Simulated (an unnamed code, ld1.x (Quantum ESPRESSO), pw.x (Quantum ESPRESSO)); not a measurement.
**From atom to crystal: RRKJ potential for magnesium (Mg)**

magnesium (Mg), norm-conserving RRKJ (Kleinman–Bylander form), made with ld1.x (Quantum ESPRESSO) 7.5 (LDA (PW92), scalar-relativistic). Core [Ne], reference 3s2 3p0. Waves: 3p (bound, empty): rc 2.15 bohr; 3d channel at 0.1 Ry: rc 1.95 bohr; 3s (bound): rc 2.40 bohr. Local part: the s channel. Core correction: Bessel-smoothed model core, default radius (core density twice the valence density).

Atomic tests: cutoffs needed: 8 Ry and 18 Ry (the cutoffs (Ry, on a coarse ladder) from which the occupation-weighted sum of valence levels, in a spherical-Bessel basis at the reference potential, stays within 10 and 1 mRy of its value at 400 Ry); ghost test: no extra level below or beside the all-electron valence levels (p, d, s, f tested) (spherical-Bessel basis up to 400 Ry, 20 bohr box); largest excitation error: +39 meV (all-electron minus pseudo) for 3s0 3p1, out of 5 test configurations.

Crystal test: sc Mg in pw.x 7.5, no spin, 11³ k-points, Fermi–Dirac smearing 0.01 Ry, cutoffs 50/200 Ry. The reference is all-electron LAPW (unnamed code) with the same functional, mesh and smearing; V0 and B0 come from Birch–Murnaghan fits to the pressures at five volumes. Errors are pseudo minus all-electron; Δ is the rms difference of the E(V) curves that follow from these fits, minima aligned, over ±6 % about the mean V0. Mesh and smearing are coarse, so the numbers serve the comparison and aren't converged zero-temperature values; the lattice is a test structure that the element need not adopt.

| V (Å³/atom) | P all-electron (GPa) | P pseudo (GPa) |
| --- | --- | --- |
| 24.787 | 1.25 | 0.69 |
| 25.440 | 0.51 | -0.01 |
| 26.092 | -0.14 | -0.63 |
| 26.744 | -0.72 | -1.18 |
| 27.397 | -1.23 | -1.66 |

All-electron: a0 = 2.960 Å (V0 = 25.94 Å³/atom), B0 = 25.1 GPa.

Pseudopotential: mean pressure error (GPa): -0.49; a0 (Å): 2.941; a0 error (%): -0.67; B0 error (%): +2.5; Δ (meV/atom): 2.9. This is a poor potential for the solid.

Q: At the middle volume, how do free energy and pressure move when the wave cutoff is lowered (ecutrho kept at four times it)?

A:

```csv
cutoff (Ry),shift of F (meV/atom),shift of P (GPa)
22,+3.2,-0.07
30,+0.8,-0.00
40,+0.2,-0.01
```

The run at the middle volume (56 k-points, 6 iterations) took about 2 s on one core of a shared host (AMD EPYC 9R45 96-Core Processor, 96 threads, 376 GiB, load 30).
